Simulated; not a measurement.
The system is PtS.

```
Pt S
1.0
     0.00000    2.89541    2.89541
     2.89541    0.00000    2.89541
     2.89541    2.89541    0.00000
Pt S
1 1
Direct
  0.00000 0.00000 0.00000
  0.25000 0.25000 0.25000
```

The cell comes from a database or a generator and needn't be the stable form of this composition.

Program: an electronic-structure code. Alike in all runs: task single point; potentials or basis built-in PAW; spin collinear, ferromagnetic start; cell as given; k mesh 6 × 6 × 6; smearing gaussian 0.05 eV.

Order these runs on this cell by their pressure, lowest first.
A. level r2SCAN; fixed moment (μB) 3; cutoff (eV) 500
B. level LDA; cutoff (eV) 420
C. level r2SCAN; cutoff (eV) 500
D. level r2SCAN+U; U Pt d U = 8 eV; cutoff (eV) 500; hubbard projectors ortho-atomic (the default); double counting fll (the default)

B (-19.5 GPa), C (-16.2 GPa), D (-14.4 GPa), A (-3.8 GPa).

Caveats: the PAW data sets come from PBE, with cores solved anew for the run's functional, which leaves a small shift of forces and pressure; the magnetic or orbital state may not be the lowest (some runs); the starting moments weren't kept (some runs); so large a pressure means that the cell lies far from this level's equilibrium, or that cutoff or potentials fall short (some runs); the total moment is fixed, so each spin has its own Fermi level (some runs); the thresholds are loose for stress (some runs).

Wall-clock times with 2 atoms in the input: LDA single point, 1.6 s; r2SCAN single point (2 runs), 6.6 to 7.6 s each; r2SCAN+U single point, 16 s. They ran on 2 threads of Arm Neoverse V1. Launch command: `dft run input.yaml --threads 2 --pin off --max-ram 5632MiB --backend cpu --events-out ev --progress --plain --runs-dir out`. Each time covers all that its run computed. The hosts were shared, so the times are rough. The program was a development build.
